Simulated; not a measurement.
**Replacing Se in TiSe**

Level of theory: DFT, r²SCAN, scalar-relativistic, spin polarisation where moments were expected; plane waves to 500 eV with PAW datasets, Gaussian smearing of 0.05 eV.

TiSe was relaxed to zero pressure in the zincblende structure, built from a prototype.

Symmetry: F-43m, No. 216, cubic system. The conventional cell has a = 5.907 Å, b = 5.907 Å, c = 5.907 Å, α = 90.00°, β = 90.00°, γ = 90.00°. Ti (site symmetry -43m) is surrounded by 4 Se at 2.56 Å. Se (site symmetry -43m) has 4 Ti at 2.56 Å as nearest neighbours. Neighbours are those within 15 % of a site's shortest distance, so a longer bond may be listed from one end only.

Results for TiSe: a (Å) 5.907, V (Å³/atom) 25.76, shortest unlike bond (Å) 2.56, gap (eV) metal, largest moment (μB) 1.50, moments parallel, with small opposed ones on other atoms, E_f (eV/atom) -0.87.

**Question.** All Se is replaced by Te and the cell relaxed again in the same space group. What comes out?

**Answer.** TiTe: a (Å) 6.486, V (Å³/atom) 34.11, shortest unlike bond (Å) 2.81, gap (eV) metal, largest moment (μB) 1.66, moments parallel, with small opposed ones on other atoms, E_f (eV/atom) -0.43.

The volume changes by +32.4 %, or +9.8 % in mean length, and the shortest unlike bond by 0.25 Å. The formation energy moves by 0.44 eV/atom, so TiSe is the more strongly bound against its own elements. That goes with its larger difference in electronegativity (Pauling: Se 2.55, Te 2.10, Ti 1.54).

Whether TiSe and TiTe form in this structure isn't claimed. The magnetic order is the one that the runs kept or chose among a few; it needn't be the lowest. The PAW datasets were made for PBE. E_f is the formation energy from the elements run alike, at 0 K, without zero-point energy or dispersion between the molecules, chains or layers of the solid elements; it is good to about 0.01 eV/atom as a calculation.

All runs used the PAW datasets of the set soft_2.

Time and hardware: 12 of the runs behind this (inputs of 2 atoms) took 18 to 77 s of wall time each (median 27 s), on 2 threads of Arm Neoverse V2. Launch command: `dft run input.yaml --threads 2 --pin off --max-ram 2662MiB --backend cpu --events-out ev --progress --plain --runs-dir out`. The hosts were shared, so the times are rough. The program was a development build.
